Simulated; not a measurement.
## Two states of RbOsO2

```
Rb O Os
1.0
     3.44895    0.00000    0.00000
    -1.86416    6.18056    0.00000
     0.00000    0.00000   11.85219
Rb O Os
1 2 1
Direct
  0.03486 0.98472 0.02259
  0.33477 0.63858 0.08582
  0.12896 0.25756 0.21836
  0.74283 0.44538 0.14765
```

Level: r2SCAN; 500 eV; 5×3×1 (shifted by 0, 0.5, 0 steps) mesh; methfessel-paxton occupations (width 0.037 eV); the program, fixed geometry.

State A: no moments (no spin polarisation). State B: Os4 up (collinear spin).

**Question.** Which state is lower, and how do they differ?

**Answer.** State B is lower by 283.1 meV an atom at zero smearing.

| state | free energy (meV/atom) | largest moment in a small sphere (μB) | net moment (μB/cell) | gap on mesh (eV) | pressure (GPa) | largest force (eV/Å) |
| --- | --- | --- | --- | --- | --- | --- |
| A | 283.0 | 0.00 | 0.00 | metal | -6.9 | 5.06 |
| B | 0.0 | 1.81 | 3.00 | 1.29 | -6.2 | 4.07 |

Origin: a slab in vacuum, so it need not be a known compound. Caveats: the exchange-correlation potential is rough where the density is thin; an odd or shifted mesh can miss the band edges, so this level's true gap may be smaller; no spin-orbit coupling, which can shift this gap by tenths of an eV; atoms or cell far from equilibrium; stress is the mean over slab and vacuum; odd electron count without spin polarisation, so a magnetic state may lie lower; correlation that this level lacks may open a gap in such a compound; the k mesh is coarse if the cell is a metal.

Of two timed runs behind this (inputs of 4 atoms), the shorter took 68 s of wall time and the longer 98 s, on one thread (processor not recorded). The program was a development build.
